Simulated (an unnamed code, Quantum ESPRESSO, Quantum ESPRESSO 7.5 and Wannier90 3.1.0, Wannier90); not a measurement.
**zigzag graphene ribbon, 5 chains, no spin: Wannier functions and conductance**

How many channels does the wire offer, and does a small Wannier basis get them right? The wire: zigzag graphene ribbon, 5 chains, no spin.

Calculated with Quantum ESPRESSO 7.5 and Wannier90 3.1.0; plane-wave DFT, PBE, GBRV ultrasoft pseudopotentials.

## (1) The structure

The cell holds 12 atoms: 2 H and 10 C. Cell: a = 19.410 Å, b = 9.000 Å, c = 2.460 Å, α = 90.0°, β = 90.0°, γ = 90.0°. It derives from C. Vacuum lies along a and b. The structure's axis is c.

## (2) SCF with pw.x

File scf.in:

```
&control
  prefix = 'scf'
  outdir = './out'
  pseudo_dir = './pseudo'
  calculation = 'scf'
  tprnfor = .true.
/
&system
  ibrav = 0
  nat = 12
  ntyp = 2
  ecutwfc = 34
  ecutrho = 170
  occupations = 'smearing'
  smearing = 'mv'
  degauss = 0.005
/
&electrons
  conv_thr = 1e-07
  mixing_beta = 0.4
  electron_maxstep = 120
  mixing_mode = 'local-TF'
/
ATOMIC_SPECIES
  H   1.0080  h_pbe_v1.4.uspp.F.UPF
  C   12.0110  c_pbe_v1.2.uspp.F.UPF
CELL_PARAMETERS angstrom
  19.41000000000000 0.00000000000000 0.00000000000000
  0.00000000000000 9.00000000000000 0.00000000000000
  0.00000000000000 0.00000000000000 2.45951214674781
ATOMIC_POSITIONS crystal
  H   -0.293920659000 0.000000000000 0.000000000000
  C   -0.237764039000 0.000000000000 0.000000000000
  C   -0.091447707000 0.000000000000 0.000000000000
  C   -0.018289541000 0.000000000000 0.000000000000
  C   0.128026790000 0.000000000000 0.000000000000
  C   0.201184956000 0.000000000000 0.000000000000
  C   -0.201184956000 0.000000000000 0.499999970200
  C   -0.128026790000 0.000000000000 0.499999970200
  C   0.018289541000 0.000000000000 0.499999970200
  C   0.091447707000 0.000000000000 0.499999970200
  C   0.237764039000 0.000000000000 0.499999970200
  H   0.293920659000 0.000000000000 0.499999970200
K_POINTS automatic
  1 1 28 0 0 0
```

Command:

```console
> OMP_NUM_THREADS=1 mpirun -n 2 pw.x -nk 2 -in scf.in > scf.out
```

What it wrote:

```text
Program PWSCF v.7.5 starts
[citation notice left out]

     Parallel version (MPI & OpenMP), running on       2 processor cores
     Number of MPI processes:                 2
     Threads/MPI process:                     1

     MPI processes distributed on     1 nodes
[...]
Current dimensions of program PWSCF are:
     Max number of different atomic species (ntypx) = 10
     Max number of k-points (npk) =  40000
     Max angular momentum in pseudopotentials (lmaxx) =  4
     Message from routine setup:
     using ibrav=0 with symmetry is DISCOURAGED, use correct ibrav instead

     K-points division:     npool     =       2
     Subspace diagonalization in iterative solution of the eigenvalue problem:
     a serial algorithm will be used

     G-vector sticks info
     --------------------
     sticks:   dense  smooth     PW     G-vecs:    dense   smooth      PW
     Sum        8443    6747   2089               108697    77723   13441

     Using Slab Decomposition

     bravais-lattice index     =            0
     lattice parameter (alat)  =      36.6796  a.u.
     unit-cell volume          =    2899.4366 (a.u.)^3
     number of atoms/cell      =           12
     number of atomic types    =            2
     number of electrons       =        42.00
     number of Kohn-Sham states=           25
     kinetic-energy cutoff     =      34.0000  Ry
     charge density cutoff     =     170.0000  Ry
     scf convergence threshold =      1.0E-07
     mixing beta               =       0.4000
     number of iterations used =            8  local-TF  mixing
     Exchange-correlation= SLA  PW   PBE  PBE
                           (   1   4   3   4   0   0   0)

     celldm(1)=  36.679584  celldm(2)=   0.000000  celldm(3)=   0.000000
     celldm(4)=   0.000000  celldm(5)=   0.000000  celldm(6)=   0.000000

     crystal axes: (cart. coord. in units of alat)
               a(1) = (   1.000000   0.000000   0.000000 )
               a(2) = (   0.000000   0.463679   0.000000 )
               a(3) = (   0.000000   0.000000   0.126714 )

     reciprocal axes: (cart. coord. in units 2 pi/alat)
               b(1) = (  1.000000  0.000000  0.000000 )
               b(2) = (  0.000000  2.156667  0.000000 )
               b(3) = (  0.000000  0.000000  7.891809 )

     PseudoPot. # 1 for H  read from file:
     ./pseudo/h_pbe_v1.4.uspp.F.UPF
     Pseudo is Ultrasoft, Zval =  1.0
     Generated by new atomic code, or converted to UPF format
     Using radial grid of  615 points,  2 beta functions with:
                l(1) =   0
                l(2) =   0
     Q(r) pseudized with  8 coefficients,  rinner =    0.700

     PseudoPot. # 2 for C  read from file:
     ./pseudo/c_pbe_v1.2.uspp.F.UPF
     Pseudo is Ultrasoft + core correction, Zval =  4.0
     Generated by new atomic code, or converted to UPF format
     Using radial grid of  721 points,  4 beta functions with:
                l(1) =   0
                l(2) =   0
                l(3) =   1
                l(4) =   1
     Q(r) pseudized with  8 coefficients,  rinner =    1.100   1.100   1.100

     atomic species   valence    mass     pseudopotential
     H                 1.00     1.00800     H ( 1.00)
     C                 4.00    12.01100     C ( 1.00)

      8 Sym. Ops., with inversion, found ( 4 have fractional translation)

   Cartesian axes

     site n.     atom                  positions (alat units)
         1        H      tau(   1) = (  -0.2939207   0.0000000   0.0000000  )
         2        C      tau(   2) = (  -0.2377640   0.0000000   0.0000000  )
         3        C      tau(   3) = (  -0.0914477   0.0000000   0.0000000  )
         4        C      tau(   4) = (  -0.0182895   0.0000000   0.0000000  )
         5        C      tau(   5) = (   0.1280268   0.0000000   0.0000000  )
         6        C      tau(   6) = (   0.2011850   0.0000000   0.0000000  )
         7        C      tau(   7) = (  -0.2011850   0.0000000   0.0633568  )
         8        C      tau(   8) = (  -0.1280268   0.0000000   0.0633568  )
         9        C      tau(   9) = (   0.0182895   0.0000000   0.0633568  )
        10        C      tau(  10) = (   0.0914477   0.0000000   0.0633568  )
        11        C      tau(  11) = (   0.2377640   0.0000000   0.0633568  )
        12        H      tau(  12) = (   0.2939207   0.0000000   0.0633568  )

     number of k points=    15  Marzari-Vanderbilt smearing, width (Ry)=  0.0050
                       cart. coord. in units 2pi/alat
        k(    1) = (   0.0000000   0.0000000   0.0000000), wk =   0.0714286
        k(    2) = (   0.0000000   0.0000000   0.2818503), wk =   0.1428571
        k(    3) = (   0.0000000   0.0000000   0.5637006), wk =   0.1428571
        k(    4) = (   0.0000000   0.0000000   0.8455510), wk =   0.1428571
        k(    5) = (   0.0000000   0.0000000   1.1274013), wk =   0.1428571
        k(    6) = (   0.0000000   0.0000000   1.4092516), wk =   0.1428571
        k(    7) = (   0.0000000   0.0000000   1.6911019), wk =   0.1428571
        k(    8) = (   0.0000000   0.0000000   1.9729522), wk =   0.1428571
        k(    9) = (   0.0000000   0.0000000   2.2548026), wk =   0.1428571
        k(   10) = (   0.0000000   0.0000000   2.5366529), wk =   0.1428571
[...]
k(   15) = (   0.0000000   0.0000000  -3.9459045), wk =   0.0714286

     Dense  grid:   108697 G-vectors     FFT dimensions: ( 160,  72,  20)

     Smooth grid:    77723 G-vectors     FFT dimensions: ( 144,  64,  18)

     Estimated max dynamical RAM per process >     170.18 MB

     Estimated total dynamical RAM >     313.82 MB

     Initial potential from superposition of free atoms

     starting charge      41.9996, renormalised to      42.0000

     negative rho (up, down):  3.611E-05 0.000E+00
     Starting wfcs are   42 randomized atomic wfcs

     total cpu time spent up to now is        4.5 secs

     per-process dynamical memory:   104.9 Mb

     Self-consistent Calculation

     iteration #  1     ecut=    34.00 Ry     beta= 0.40
     Davidson diagonalization with overlap
     ethr =  1.00E-02,  avg # of iterations =  2.1

     total cpu time spent up to now is        8.6 secs

     total energy              =    -117.49834006 Ry
     estimated scf accuracy    <       1.19704461 Ry

     iteration #  2     ecut=    34.00 Ry     beta= 0.40
[...]
total energy              =    -117.11918242 Ry
     estimated scf accuracy    <       0.72275564 Ry

     iteration #  3     ecut=    34.00 Ry     beta= 0.40
[...]
total energy              =    -117.22842357 Ry
     estimated scf accuracy    <       0.09359869 Ry

     iteration #  4     ecut=    34.00 Ry     beta= 0.40
[...]
total energy              =    -117.19197740 Ry
     estimated scf accuracy    <       0.10343804 Ry

     iteration #  5     ecut=    34.00 Ry     beta= 0.40
[...]
total energy              =    -117.19500672 Ry
     estimated scf accuracy    <       0.02333644 Ry

     iteration #  6     ecut=    34.00 Ry     beta= 0.40
[...]
negative rho (up, down):  7.894E-05 0.000E+00

[...]
total energy              =    -117.19310413 Ry
     estimated scf accuracy    <       0.01227517 Ry

     iteration #  7     ecut=    34.00 Ry     beta= 0.40
[...]
negative rho (up, down):  3.437E-02 0.000E+00

[...]
total energy              =    -117.19423293 Ry
     estimated scf accuracy    <       0.00586137 Ry

     iteration #  8     ecut=    34.00 Ry     beta= 0.40
[...]
negative rho (up, down):  3.115E-02 0.000E+00

[...]
total energy              =    -117.19461358 Ry
     estimated scf accuracy    <       0.00168412 Ry

     iteration #  9     ecut=    34.00 Ry     beta= 0.40
[...]
negative rho (up, down):  1.240E-02 0.000E+00

[...]
total energy              =    -117.19400531 Ry
     estimated scf accuracy    <       0.00093907 Ry

     iteration # 10     ecut=    34.00 Ry     beta= 0.40
[...]
negative rho (up, down):  1.182E-02 0.000E+00

[...]
total energy              =    -117.19413011 Ry
     estimated scf accuracy    <       0.00030387 Ry

     iteration # 11     ecut=    34.00 Ry     beta= 0.40
[...]
negative rho (up, down):  1.862E-03 0.000E+00

[...]
total energy              =    -117.19391399 Ry
     estimated scf accuracy    <       0.00017392 Ry

     iteration # 12     ecut=    34.00 Ry     beta= 0.40
[...]
negative rho (up, down):  2.050E-03 0.000E+00

[...]
total energy              =    -117.19395589 Ry
     estimated scf accuracy    <       0.00002455 Ry

     iteration # 13     ecut=    34.00 Ry     beta= 0.40
[...]
negative rho (up, down):  1.151E-03 0.000E+00

[...]
total energy              =    -117.19392816 Ry
     estimated scf accuracy    <       0.00002158 Ry

     iteration # 14     ecut=    34.00 Ry     beta= 0.40
[...]
negative rho (up, down):  6.875E-04 0.000E+00

[...]
total energy              =    -117.19392992 Ry
     estimated scf accuracy    <       0.00002974 Ry

     iteration # 15     ecut=    34.00 Ry     beta= 0.40
[...]
negative rho (up, down):  6.809E-04 0.000E+00

[...]
total energy              =    -117.19393272 Ry
     estimated scf accuracy    <       0.00000198 Ry

     iteration # 16     ecut=    34.00 Ry     beta= 0.40
[...]
negative rho (up, down):  6.267E-04 0.000E+00

[...]
total energy              =    -117.19393390 Ry
     estimated scf accuracy    <       0.00000057 Ry

     iteration # 17     ecut=    34.00 Ry     beta= 0.40
[...]
negative rho (up, down):  6.385E-04 0.000E+00

[...]
End of self-consistent calculation

          k = 0.0000 0.0000 0.0000 (  9735 PWs)   bands (ev):

   -20.9401 -20.3205 -19.3465 -18.0604 -16.6215 -14.0740 -12.1985 -10.0951
    -9.0159  -8.3201  -8.0591  -7.8201  -7.2502  -7.2374  -6.4075  -6.3229
    -5.9098  -5.5141  -5.1037  -4.8529  -4.5874   0.6873   1.3217   1.6721
     1.7264

          k = 0.0000 0.0000 0.2819 (  9753 PWs)   bands (ev):

   -20.9174 -20.2980 -19.3243 -18.0388 -16.6010 -14.0552 -12.1829 -10.0853
    -8.9889  -8.2934  -8.0637  -7.9209  -7.3316  -7.2238  -6.5439  -6.2977
    -5.8834  -5.6214  -5.1266  -4.9458  -4.5603   0.6831   1.3507   1.7021
     1.7550

          k = 0.0000 0.0000 0.5637 (  9751 PWs)   bands (ev):

   -20.8495 -20.2306 -19.2579 -17.9741 -16.5396 -13.9996 -12.1367 -10.0577
    -8.9077  -8.2130  -8.2099  -8.0929  -7.5877  -7.1444  -6.8521  -6.3122
    -5.9142  -5.8044  -5.2100  -5.2093  -4.4792   0.6678   1.4372   1.7921
     1.8406

          k = 0.0000 0.0000 0.8456 (  9731 PWs)   bands (ev):

   -20.7365 -20.1184 -19.1472 -17.8664 -16.4373 -13.9085 -12.0625 -10.0191
    -8.7728  -8.6514  -8.2606  -8.0795  -7.8656  -7.2937  -7.0128  -6.3808
    -6.3410  -5.6733  -5.6043  -5.3635  -4.3445   0.6333   1.5808   1.9422
     1.9816

          k = 0.0000 0.0000 1.1274 (  9733 PWs)   bands (ev):

   -20.5785 -19.9615 -18.9925 -17.7159 -16.2943 -13.7853 -11.9662  -9.9905
    -9.1937  -8.7198  -8.5846  -7.9940  -7.8936  -7.8252  -6.8369  -6.8297
    -6.5488  -6.0405  -5.5886  -5.4912  -4.1569   0.5670   1.7803   2.1221
     2.1527

          k = 0.0000 0.0000 1.4093 (  9741 PWs)   bands (ev):

   -20.3758 -19.7602 -18.7942 -17.5229 -16.1109 -13.6366 -11.8615 -10.0792
    -9.7215  -9.3040  -8.3775  -8.3440  -8.1770  -7.6562  -7.2806  -6.9558
    -6.5965  -6.3441  -5.8792  -5.2600  -3.9176   0.4524   2.0304   2.0341
     2.4238

[...]
the Fermi energy is    -1.6913 ev

!    total energy              =    -117.19393399 Ry
     estimated scf accuracy    <       0.00000009 Ry
     smearing contrib. (-TS)   =      -0.00040203 Ry
     internal energy E=F+TS    =    -117.19353196 Ry

     The total energy is F=E-TS. E is the sum of the following terms:
     one-electron contribution =    -666.67480235 Ry
     hartree contribution      =     340.92173421 Ry
     xc contribution           =     -37.69246506 Ry
     ewald contribution        =     246.25200124 Ry

     convergence has been achieved in  17 iterations

     negative rho (up, down):  6.385E-04 0.000E+00

     Forces acting on atoms (cartesian axes, Ry/au):

     atom    1 type  1   force =    -0.00528453    0.00000000    0.00000000
     atom    2 type  2   force =     0.04330127   -0.00000000    0.00000000
     atom    3 type  2   force =    -0.01581041    0.00000000    0.00000000
     atom    4 type  2   force =     0.01366042   -0.00000000    0.00000000
     atom    5 type  2   force =    -0.02672095    0.00000000    0.00000000
     atom    6 type  2   force =     0.06727312   -0.00000000    0.00000000
     atom    7 type  2   force =    -0.06727312    0.00000000    0.00000000
     atom    8 type  2   force =     0.02672095   -0.00000000    0.00000000
     atom    9 type  2   force =    -0.01366042    0.00000000    0.00000000
     atom   10 type  2   force =     0.01581041    0.00000000    0.00000000
     atom   11 type  2   force =    -0.04330127    0.00000000    0.00000000
     atom   12 type  1   force =     0.00528453   -0.00000000    0.00000000

     Total force =     0.123119     Total SCF correction =     0.000529

[...]
=------------------------------------------------------------------------------=
   JOB DONE.
=------------------------------------------------------------------------------=
```

It took 68 s on 2 MPI ranks of AMD EPYC 7R43, shared host; peak memory 0.37 GiB.

This step gave:

- free energy: -1594.5047 eV
- Fermi energy: -1.691 eV

The program's own clock; routines nest. Time by routine:

| routine | wall time (s) | calls |
| --- | --- | --- |
| PWSCF | 66.61 | 1 |
| electrons | 61.41 | 1 |
| c_bands | 44.39 | 17 |
| cegterg | 41.54 | 136 |
| h_psi | 32.41 | 761 |
| fftw | 27.19 | 21892 |
| vloc_psi | 26.25 | 761 |
| sum_band | 7.47 | 17 |
| mix_rho | 7.04 | 17 |
| calbec | 4.37 | 929 |
| init_run | 4.34 | 1 |
| ffts | 3.72 | 1697 |
| h_psi:calbec | 3.17 | 761 |
| add_vuspsi | 2.78 | 761 |

The run needed 17 iterations to bring the estimated error under 1e-07 Ry; the largest force on any atom, held or free, is 1.73 eV/Å.

## (3) Full uniform mesh without symmetry

Wannier90 needs the states on a whole uniform mesh, listed point by point, without symmetry.

nscf.in is the input of step 2 with these lines changed:

```diff
@@ -1,7 +1,6 @@
 &control
-  prefix = 'scf'
+  prefix = 'nscf'
   outdir = './out'
   pseudo_dir = './pseudo'
-  calculation = 'scf'
-  tprnfor = .true.
+  calculation = 'nscf'
 /
@@ -16,5 +15,8 @@
   degauss = 0.005
+  nosym = .true.
+  noinv = .true.
+  nbnd = 37
 /
 &electrons
-  conv_thr = 1e-07
+  conv_thr = 1e-09
   mixing_beta = 0.4
@@ -22,2 +24,3 @@
   mixing_mode = 'local-TF'
+  diago_full_acc = .true.
 /
@@ -43,3 +46,17 @@
   H   0.293920659000 0.000000000000 0.499999970200
-K_POINTS automatic
-  1 1 28 0 0 0
+K_POINTS crystal
+14
+  0.0000000000 0.0000000000 0.0000000000 0.0714285714
+  0.0000000000 0.0000000000 0.0714285714 0.0714285714
+  0.0000000000 0.0000000000 0.1428571429 0.0714285714
+  0.0000000000 0.0000000000 0.2142857143 0.0714285714
+  0.0000000000 0.0000000000 0.2857142857 0.0714285714
+  0.0000000000 0.0000000000 0.3571428571 0.0714285714
+  0.0000000000 0.0000000000 0.4285714286 0.0714285714
+  0.0000000000 0.0000000000 0.5000000000 0.0714285714
+  0.0000000000 0.0000000000 0.5714285714 0.0714285714
+  0.0000000000 0.0000000000 0.6428571429 0.0714285714
+  0.0000000000 0.0000000000 0.7142857143 0.0714285714
+  0.0000000000 0.0000000000 0.7857142857 0.0714285714
+  0.0000000000 0.0000000000 0.8571428571 0.0714285714
+  0.0000000000 0.0000000000 0.9285714286 0.0714285714
```

Command:

```console
> cp -r out/scf.save out/nscf.save
> cp out/scf.xml out/nscf.xml
> OMP_NUM_THREADS=1 mpirun -n 2 pw.x -nk 1 -in nscf.in > nscf.out
```

What it wrote:

```text
[banner, memory and clock lines left out]
Program PWSCF v.7.5 starts
[citation notice left out]

[...]
bravais-lattice index     =            0
     lattice parameter (alat)  =      36.6796  a.u.
     unit-cell volume          =    2899.4366 (a.u.)^3
     number of atoms/cell      =           12
     number of atomic types    =            2
     number of electrons       =        42.00
     number of Kohn-Sham states=           37
     kinetic-energy cutoff     =      34.0000  Ry
     charge density cutoff     =     170.0000  Ry
     Exchange-correlation= SLA  PW   PBE  PBE
                           (   1   4   3   4   0   0   0)

[...]
PseudoPot. # 1 for H  read from file:
     ./pseudo/h_pbe_v1.4.uspp.F.UPF
     Pseudo is Ultrasoft, Zval =  1.0
     Generated by new atomic code, or converted to UPF format
     Using radial grid of  615 points,  2 beta functions with:
                l(1) =   0
                l(2) =   0
     Q(r) pseudized with  8 coefficients,  rinner =    0.700

     PseudoPot. # 2 for C  read from file:
     ./pseudo/c_pbe_v1.2.uspp.F.UPF
     Pseudo is Ultrasoft + core correction, Zval =  4.0
     Generated by new atomic code, or converted to UPF format
     Using radial grid of  721 points,  4 beta functions with:
                l(1) =   0
                l(2) =   0
                l(3) =   1
                l(4) =   1
     Q(r) pseudized with  8 coefficients,  rinner =    1.100   1.100   1.100

     atomic species   valence    mass     pseudopotential
     H                 1.00     1.00800     H ( 1.00)
     C                 4.00    12.01100     C ( 1.00)

     No symmetry found

[...]
number of k points=    14  Marzari-Vanderbilt smearing, width (Ry)=  0.0050
[...]
Dense  grid:   108697 G-vectors     FFT dimensions: ( 160,  72,  20)

     Smooth grid:    77723 G-vectors     FFT dimensions: ( 144,  64,  18)

     The potential is recalculated from file :
     ./out/nscf.save/charge-density

     negative rho (up, down):  6.385E-04 0.000E+00
     Starting wfcs are   42 randomized atomic wfcs

     Band Structure Calculation
     Davidson diagonalization with overlap

     ethr =  2.38E-12,  avg # of iterations = 73.9

     End of band structure calculation

          k = 0.0000 0.0000 0.0000 (  9735 PWs)   bands (ev):

   -20.9387 -20.3206 -19.3463 -18.0607 -16.6215 -14.0739 -12.1989 -10.0955
    -9.0146  -8.3202  -8.0596  -7.8188  -7.2501  -7.2377  -6.4074  -6.3237
    -5.9102  -5.5149  -5.1030  -4.8523  -4.5869   0.6876   1.3183   1.6718
     1.7234   2.1238   2.4547   2.9385   3.2430   3.3017   3.4322   3.7592
     3.8355   4.4664   4.5701   4.8883   5.0775

          k = 0.0000 0.0000 0.5637 (  9751 PWs)   bands (ev):

   -20.8481 -20.2307 -19.2577 -17.9744 -16.5396 -13.9995 -12.1371 -10.0581
    -8.9063  -8.2131  -8.2086  -8.0933  -7.5880  -7.1443  -6.8520  -6.3131
    -5.9148  -5.8048  -5.2093  -5.2087  -4.4787   0.6681   1.4337   1.7919
     1.8376   2.1436   2.5647   3.0618   3.3360   3.4099   3.5119   3.8767
     3.9546   4.5599   4.6778   5.0052   5.1986

[...]
the Fermi energy is    -1.6866 ev
     (compare with:    -1.6913 eV, computed in scf)

[...]
```

The job ended after 51 s (2 MPI ranks; peak memory 0.18 GiB).

This step gave:

- Fermi energy: -1.687 eV

The program's own clock; routines nest. Time by routine:

```
     routine  wall time (s)  calls
       PWSCF          49.96      1
   electrons          48.26      1
     c_bands          48.26      1
     cegterg          46.54     57
       h_psi          31.08   1105
    vloc_psi          25.75   1105
        fftw          23.15  31908
h_psi:calbec           2.88   1105
      calbec           2.88   1105
  add_vuspsi           2.28   1105
       s_psi           2.19   1105
     cdiaghg           2.01   1048
    init_run            1.5      1
      hinit0           0.77      1
```

(Part 1 of 4 ends here.)

[Logs are printed without paths, hosts, clocks, repeated set-up lines and the standing remarks that a program may print on its own settings, such as how far it seeks lower states.]

[Hosts, paths, dates, database ids (printed as entryN), source tags and the programs' standing remarks are cut or masked in the printed files.]

[Maps of the electrostatic potential energy from the unnamed code leave out the sawtooth potential of an applied field or a dipole correction, so their vacuum need not be flat; planar profiles and work functions include it.]
